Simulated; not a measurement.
A single-point run of the program (plane waves, PAW) on YAl3N4, ordered on the wurtzite lattice (Pm) with 8 atoms a cell, with the lines that name the functional removed. Cell and atoms come from a relaxation with r2SCAN.

```
Al Y N
1.0
     5.16041    0.00000    0.04350
     0.00000    3.26026    0.00000
     0.04625    0.00000    5.77177
Al Y N
3 1 4
Direct
  0.00130 0.00000 0.67746
  0.99670 0.50000 0.15327
  0.51045 0.50000 0.83568
  0.51409 0.00000 0.33764
  0.63627 0.00000 0.70420
  0.64033 0.50000 0.12777
  0.13392 0.50000 0.82936
  0.06694 0.00000 0.33462
```

```
scf.n_extra_bands = 6 over 20 filled bands (N_el = 40.0): the run solves 26 bands
Crystal: 8 atoms, lattice volume = 97.099 Å³
Basis set: ecut = 500 eV, 2451 PW (Γ)
Symmetry: 2 space group operations
Space group: Pm (ITA 6)
k-points: 70 of 192 (time reversal used)
preconditioner: auto → Resta (q_TF=auto, 2.353 Å⁻¹)  ε∞=3.9  [insulator: Δε(μ)=2.769 eV  ℏωp=23.2 eV]
SCF 1 converged in 8 iterations: F = -7032.105593 eV  dr2 = 1.62e-8
NSCF: frozen V_eff on 8 k-points
SCF converged after 8 iterations
Free energy (F): -7032.105593 eV
Fermi energy:    8.231357 eV
--- Per-component energies (eV) ---
  E_band       = -60.414519
  E_kinetic    = 919.506815
  E_local      = -1559.056810
  E_nonlocal   = 256.828333
  E_hartree    = 545.899924
  E_xc         = -526.049025
  E_vxc        = -667.199097
  E_paw        = -4777.004352
  E_vpaw       = -138.825411
  E_vtau       = 36.533063
  E_ewald      = -1891.778020
  E_core_change = -0.452536
--- Forces (eV/Å), atoms counted from 1 ---
  atom   1  Al    -0.00165      0.00000      0.00124
  atom   2  Al      0.00013      0.00000      0.00018
  atom   3  Al    -0.00011      0.00000    -0.00037
  atom   4  Y       0.00051      0.00000      0.00202
  atom   5  N       0.00153      0.00000    -0.00154
  atom   6  N       0.00101      0.00000    -0.00076
  atom   7  N     -0.00081      0.00000      0.00172
  atom   8  N     -0.00045      0.00000    -0.00253
--- Stress (GPa, compression-positive) ---
       -0.005402       0.000000       0.004054
        0.000000       0.004330       0.000000
        0.004113       0.000000       0.005689
  P = ⅓ Tr σ = 0.0015 GPa (0.015 kbar)
--- Band table (eV; the first three rows and the last of 70) ---
  k-point 0: bands = […, 6.5435, 6.9471, 6.9494, 7.0733, 7.1232, 7.4215, 10.9991, 12.2957, 12.5360, 14.5390, …]
  k-point 1: bands = […, 6.4849, 6.5893, 6.9524, 7.1504, 7.2251, 7.5408, 11.6733, 12.5569, 12.9040, 14.6115, …]
  k-point 2: bands = […, 6.5154, 6.5182, 6.8471, 7.2244, 7.4012, 7.6493, 12.3883, 12.6812, 13.9154, 14.0865, …]
  k-point 69: bands = […, 5.8011, 6.0167, 6.0406, 6.6469, 6.7424, 8.2314, 12.4888, 12.7272, 12.8222, 12.9999, …]
```

The file bands.tsv (bands near the Fermi energy, numbered from 0, rounded):
```tsv
# k_distance	band_15	band_16	band_17	band_18	band_19	band_20	band_21	band_22	band_23
# fermi_ev = 8.231357
# [0, 0, 0] at k_distance = 0.000000
# [0, -0.5, 0] at k_distance = 0.963601
# [0, -0.5, -0.5] at k_distance = 1.507961
# [0, 0, -0.5] at k_distance = 2.471562
# [-0.5, 0, -0.5] at k_distance = 3.080410
# [-0.5, -0.5, -0.5] at k_distance = 4.044012
# [-0.5, -0.5, 0] at k_distance = 4.588371
# [-0.5, 0, 0] at k_distance = 5.551972
# levels_relative_to = fermi_ev
0.000	-1.284	-1.282	-1.158	-1.108	-0.810	2.768	4.064	4.305	6.308
0.964	-2.514	-2.062	-1.307	-1.259	-0.422	3.851	4.530	4.736	6.717
1.508	-2.199	-1.922	-1.394	-1.050	-0.250	3.483	4.504	4.958	5.736
2.472	-1.713	-1.384	-1.007	-0.830	-0.582	4.157	4.450	5.684	5.855
3.080	-1.940	-1.812	-1.547	-0.681	-0.631	4.047	5.178	5.521	5.708
4.044	-2.215	-2.191	-1.584	-1.489	0.000	4.257	4.496	4.591	4.769
4.588	-2.040	-1.901	-1.328	-1.241	-0.480	4.085	4.867	5.346	6.142
5.552	-1.793	-1.669	-1.570	-0.985	-0.953	3.817	4.431	4.763	5.418
```
In order the rows are Γ, Z, D, B, A, E, C₂, Y₂.

Task: Which functional gave these numbers?
A. PBE
B. r2SCAN
C. LDA
D. DDH-PBE0

Result: B. r2SCAN. The term E_vtau belongs to a meta-GGA, which reads the kinetic-energy density. There is no exchange loop, so no exact exchange. The stress vanishes on a cell relaxed with r2SCAN. r2SCAN gives an indirect gap of 2.77 eV, from E to Γ; the least direct gap is 3.58 eV at Γ. The log narrows the family; the member has to be judged from the numbers.

Command: `dft run input.yaml --threads 4 --pin off --max-ram 6451MiB --backend cpu --events-out ev --progress --plain --runs-dir out`. It took 14 s on 4 threads of Arm Neoverse V1, with other jobs on the host, load about 0.3 per core; peak host memory 0.61 GiB.

(Calculated; spin-unpolarised; the phase may be known or hypothetical.)
